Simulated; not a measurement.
Computed with an electronic-structure code, DFT PBE, scalar-relativistic, plane waves, PAW. Cutoff 420 eV, Γ-centred meshes of about 0.25 Å⁻¹ or finer for metals and 0.3 Å⁻¹ for insulators (2π included), Gaussian smearing. No spin polarisation.

Temperature and zero-point effects are left out.

Two relaxed structures of MoW₄:

A.

Space group R-3m:H (No. 166). a = 4.497 Å, b = 4.497 Å, c = 13.765 Å, α = 90.00°, β = 90.00°, γ = 120.00°
| atom | site | symmetry | x | y | z |
| --- | --- | --- | --- | --- | --- |
| Mo | 3a | -3m | 0.0000 | 0.0000 | 0.0000 |
| W | 6c | 3m | 0.6667 | 0.3333 | 0.7332 |
| W | 6c | 3m | 0.3333 | 0.6667 | 0.8666 |

B.

Space group I4/mmm (No. 139). a = 3.178 Å, b = 3.178 Å, c = 15.908 Å, α = 90.00°, β = 90.00°, γ = 90.00°
| atom | site | symmetry | x | y | z |
| --- | --- | --- | --- | --- | --- |
| Mo | 2a | 4/mmm | 0.0000 | 0.0000 | 0.0000 |
| W | 4e | 4mm | 0.0000 | 0.0000 | 0.1998 |
| W | 4e | 4mm | 0.0000 | 0.0000 | 0.4004 |

Task: Which arrangement of the elements on these sites is preferred, and by what margin?

Result: They are level within the accuracy (under 1 meV/atom apart). The two share one framework of sites and differ in which element sits where. A has Mo and W ordered on bcc sites, space group R-3m (No. 166), 16.1 Å³/atom and no gap on its mesh; B has Mo and W ordered on bcc sites, space group I4/mmm (No. 139), 16.1 Å³/atom and no gap. Counting all near atoms (those within 1.25 times the shortest distance at each site; a plus sign parts nearer from farther groups), A and B both have Mo 8+6, W 8+6. In A, Mo is surrounded by 8 W at 2.75 Å and 6 W at 3.18 Å; W on its first site is surrounded by 5 W at 2.75–2.76 Å, 3 Mo at 2.75 Å and 6 W at 3.18 Å; around W on its second site lie 1 Mo at 2.75 Å, 7 W at 2.75 Å, 3 W at 3.18 Å and 3 Mo at 3.18 Å. In B, Mo has 8 W at 2.75 Å, 4 Mo at 3.18 Å and 2 W at 3.18 Å; around W on its first site lie 8 W at 2.75–2.76 Å, 5 W at 3.18–3.19 Å and 1 Mo at 3.18 Å; around W on its second site lie 4 Mo at 2.75 Å, 4 W at 2.75 Å and 6 W at 3.17–3.19 Å. Both come from trial cells of a structure search.

The k mesh leaves some 4 meV/atom of noise in the energy of each metallic cell. Spin–orbit coupling, which can matter for W, is left out. Trial moments fell under 0.15 μB along the way in R-3m and I4/mmm; another start might hold them. Cells relaxed within their symmetry can be saddle points.

Wall time of the runs with 5 atoms in the input, where recorded: PBE single point (2 runs), 25 to 41 s each; PBE cell relaxation (2 runs), 3 to 3.5 min each. They ran on one thread of AMD EPYC 7R43 (Zen 3). Launch command: `dft run input.yaml --threads 1 --pin off --max-ram 2560MiB --backend cpu --events-out ev --progress --plain --runs-dir out`. This isn't a like-for-like benchmark. The hosts were shared with other jobs. The program was a development build.
